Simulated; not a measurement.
Two free-standing sheets computed with an electronic-structure code: HgI2 (2H monolayer, relaxed with r2SCAN, a = 4.197 Å); SrCl2 (1T monolayer, relaxed with r2SCAN, a = 4.432 Å). Levels count from the vacuum; they are Kohn-Sham or hybrid levels of free sheets, without interface dipoles, strain from stacking or quasiparticle shifts. Computed values alone, no measurements; non-magnetic cells, some hypothetical.

```csv
level,HgI2 valence top (eV),HgI2 conduction bottom (eV),SrCl2 valence top (eV),SrCl2 conduction bottom (eV)
PBE,-6.09,-5.08,-7.96,-2.15
r2SCAN,-6.40,-5.16,-8.34,-1.73
HSE06,-6.70,-4.94,-8.93,-1.82
HSE06+SOC,-6.24,-4.86,-8.92,-1.82
PBE0,-7.06,-4.61,-9.32,-1.48
```

Work out the band offsets of the pair with HSE06+SOC.
Valence offset: -6.24 − (-8.92) = 2.68 eV, with HgI2 on top. Conduction offset: |-4.86 − (-1.82)| = 3.04 eV, with HgI2 lower.

Which type of alignment is that, and where do carriers collect?
Type I: both edges of HgI2 lie inside the gap of SrCl2, so electrons and holes collect in HgI2. All levels in the table give this type.

What is the lattice mismatch?
(4.432 − 4.197)/4.197 = +5.6 %, so a stack forms a moiré pattern or strains both layers.

Do the edges of SrCl2 straddle the water redox levels at pH 0, −4.44 and −5.67 eV?
The conduction bottom, -1.82 eV, lies 2.62 eV above H⁺/H₂, and the valence top, -8.92 eV, 3.25 eV below O₂/H₂O: yes, before overpotentials and solvation.

Only the levels marked +SOC include spin-orbit coupling.

Where an edge lies off the special points, it is a point of the mesh or the k point where a search put PBE's edge or least direct gap, reused for the other functionals, whose own edges may lie a little apart; PBE's own value is read along its path and can be a few hundredths of an eV high.

The meshes of the hybrids are coarse, so their gaps aren't converged to the digits shown.

Timing: 14 timed runs behind this (inputs of 3 atoms) took 5.3 to 98 s of wall time each (median 43 s), on 2 threads of AMD EPYC 7R13 (Zen 3), plus one NVIDIA H100 GPU for 10 of the runs. Among them: PBE band structure (2 runs), 5.3 to 18 s each on 2 threads; r2SCAN relaxation (2 runs), 26 to 39 s each on one NVIDIA H100 GPU, with 2 threads; PBE relaxation (2 runs), 22 to 71 s each on one NVIDIA H100 GPU, with 2 threads; PBE0 single point (2 runs), 49 to 58 s each on one NVIDIA H100 GPU, with 2 threads. Each time covers all that its run computed. The hosts were shared, and the program was a development build.
